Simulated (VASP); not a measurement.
# VASP 6.6.1 run: CaF$_{2}$

INCAR

```
LASPH = .TRUE.
PREC = Accurate
GGA = PE
ENCUT = 520
NELM = 120
LCHARG = .FALSE.
LREAL = .FALSE.
IBRION = -1
NSW = 0
ISMEAR = -4
EDIFF = 1E-7
NBANDS = 19
SIGMA = 0.1
LWAVE = .FALSE.
ISIF = 2
```

KPOINTS

```
KPOINTS created by Atomic Simulation Environment
0
Gamma
8 8 8
0 0 0
```

POSCAR

```
Ca F
 1.0000000000000000
    -0.0348777553000000    2.7119111482000000    2.7119111482000000
     2.7119111482000000   -0.0348777553000000    2.7119111482000000
     2.7119111482000000    2.7119111482000000   -0.0348777553000000
 Ca  F
   1   2
Cartesian
  0.0000000000000000  0.0000000000000000  0.0000000000000000
  1.3515929344211877  1.3515929344211874  1.3515929344211874
  4.0373516066788122  4.0373516066788122  4.0373516066788122
```

The recommended PBE PAW datasets give the neutral cell 24 valence electrons.

Command

```
mpirun -np 1 vasp_std
```

Q: How does this run end, and what does it give?

A: It converged. Results: gap between bands v and c on the k mesh 7.29 eV; least direct gap on the k mesh 7.54 eV; pressure 2.7 GPa. Band v is the last that the valence electrons fill when counted band by band, and c is the next.

OSZICAR

```
N       E                     dE             d eps       ncg     rms          rms(c)
DAV:   1     0.213857821386E+03    0.21386E+03   -0.13486E+04  2470   0.128E+03
DAV:   2    -0.741535124872E+01   -0.22127E+03   -0.21634E+03  2931   0.348E+02
DAV:   3    -0.182343082788E+02   -0.10819E+02   -0.10771E+02  2792   0.810E+01
DAV:   4    -0.186258919686E+02   -0.39158E+00   -0.39071E+00  3829   0.122E+01
DAV:   5    -0.186292308804E+02   -0.33389E-02   -0.33388E-02  2761   0.126E+00    0.801E+00
DAV:   6    -0.173035286387E+02    0.13257E+01   -0.54969E+00  2644   0.161E+01    0.299E+00
DAV:   7    -0.173028576862E+02    0.67095E-03   -0.11677E-01  2860   0.339E+00    0.172E+00
DAV:   8    -0.173224303820E+02   -0.19573E-01   -0.40457E-02  2653   0.216E+00    0.226E-01
DAV:   9    -0.173245984457E+02   -0.21681E-02   -0.73710E-03  2899   0.644E-01    0.129E-01
DAV:  10    -0.173254640505E+02   -0.86560E-03   -0.18685E-03  2605   0.339E-01    0.252E-02
DAV:  11    -0.173254759464E+02   -0.11896E-04   -0.16071E-04  2852   0.100E-01    0.153E-02
DAV:  12    -0.173254755559E+02    0.39046E-06   -0.19959E-05  3017   0.451E-02    0.260E-03
DAV:  13    -0.173254756389E+02   -0.82916E-07   -0.33324E-06  2733   0.159E-02    0.396E-03
DAV:  14    -0.173254757505E+02   -0.11163E-06   -0.11287E-06  2677   0.769E-03    0.403E-04
DAV:  15    -0.173254757590E+02   -0.85338E-08   -0.81575E-09  1857   0.988E-04
   1 F= -.17325476E+02 E0= -.17325476E+02  d E =0.000000E+00
```

On sound settings PBE gives a gap of 7.29 eV on its mesh and a pressure of 2.7 GPa for the intended cell.

Run time: the VASP run behind this (3 atoms in its input) needed 57 s (wall time) on one MPI rank of Intel Xeon Platinum 8488C. The host was shared with other jobs, which can slow a run.
